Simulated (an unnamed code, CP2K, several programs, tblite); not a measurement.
Energy against volume for Cd2SO as one 4-atom ordering (P3m1) on the wurtzite lattice, at fixed shape and fractional coordinates, computed by several methods (PBE and r2SCAN, where shown, with plane waves in the unnamed code); the cell shown is that of r2SCAN. With free coordinates or axes held, a curve is too stiff, and on another method's shape its minimum isn't the method's own volume. It is trigonal, P3m1 (No. 156); a = 3.859 Å, c = 6.353 Å in the conventional setting, 20.49 Å³ an atom. O is surrounded by 4 Cd at 2.18–2.30 Å; S is surrounded by 4 Cd at 2.48–2.54 Å; Cd is surrounded by 1 O at 2.18 Å and 3 S at 2.48 Å; Cd is surrounded by 3 O at 2.30 Å and 1 S at 2.54 Å. Computed, not measured; no magnetism was allowed, and whether the structure is a known phase isn't checked. Energies count from each curve's lowest point; fits are third-order Birch-Murnaghan.

```yaml
crystal:
  lattice:
    - [3.85929, 0.00000, 0.00000]
    - [-1.92964, 3.34224, 0.00000]
    - [0.00000, 0.00000, 6.35344]
  atoms:
    - { symbol: O, position: [0.66667, 0.33333, 0.00493] }
    - { symbol: S, position: [0.33333, 0.66667, 0.49144] }
    - { symbol: Cd, position: [0.66667, 0.33333, 0.66136] }
    - { symbol: Cd, position: [0.33333, 0.66667, 0.09227] }
```

light PBE (260 eV, its own mesh), on the shape of the cell shown:
```tsv
V (Å³/atom)	E (meV/atom)
18.849	73.91
19.668	30.89
20.488	4.02
21.307	0.00
22.127	7.72
22.946	24.77
```
The points scatter about a smooth fit, as a low cutoff and a light mesh can make them, so no fit is quoted.

GFN1-xTB (tblite), on the shape of the cell shown, as a cluster of 72 atoms at the zone centre:
```tsv
V (Å³/atom)	E (meV/atom)
18.029	210.12
19.258	107.90
20.488	45.06
21.717	11.45
22.946	0.00
```
The lowest point is an end point, so the minimum isn't bracketed.

GFN2-xTB (tblite), on the shape of the cell shown, as a cluster of 72 atoms at the zone centre:
```
V (Å³/atom)  E (meV/atom)
     18.029         81.99
     19.258         34.74
     20.488          8.83
     21.717          0.00
     22.946          5.23
```
V₀ = 21.83 Å³ an atom and B₀ = 32 GPa.

Problem. PBE/SZV (CP2K), on the shape of the cell shown, gives
```csv
V (Å³/atom),E (meV/atom)
18.029,186.94
19.258,67.61
20.488,11.12
21.717,0.00
22.946,21.80
```
What equilibrium volume and bulk modulus follow?

Solution. V₀ = 21.46 Å³ an atom and B₀ = 79 GPa.

Problem. r2SCAN, on the shape of its own relaxed cell, gives

| V (Å³/atom) | E (meV/atom) |
| --- | --- |
| 19.258 | 20.37 |
| 19.873 | 4.79 |
| 20.488 | 0.00 |
| 21.102 | 4.31 |
| 21.717 | 16.37 |

What equilibrium volume and bulk modulus follow?

Solution. V₀ = 20.49 Å³ an atom and B₀ = 79 GPa.

Wall time of the runs, where recorded: PBE single point in the unnamed code (6 runs, 4 atoms), 1.2 to 1.7 s each on 2 threads; r2SCAN single point in the unnamed code (5 runs, 4 atoms), 6.8 to 7.8 s each on 2 threads. They ran on Arm Neoverse V1. The times give a sense of scale, and aren't a controlled comparison. The hosts were shared with other jobs. The unnamed code was a development build.
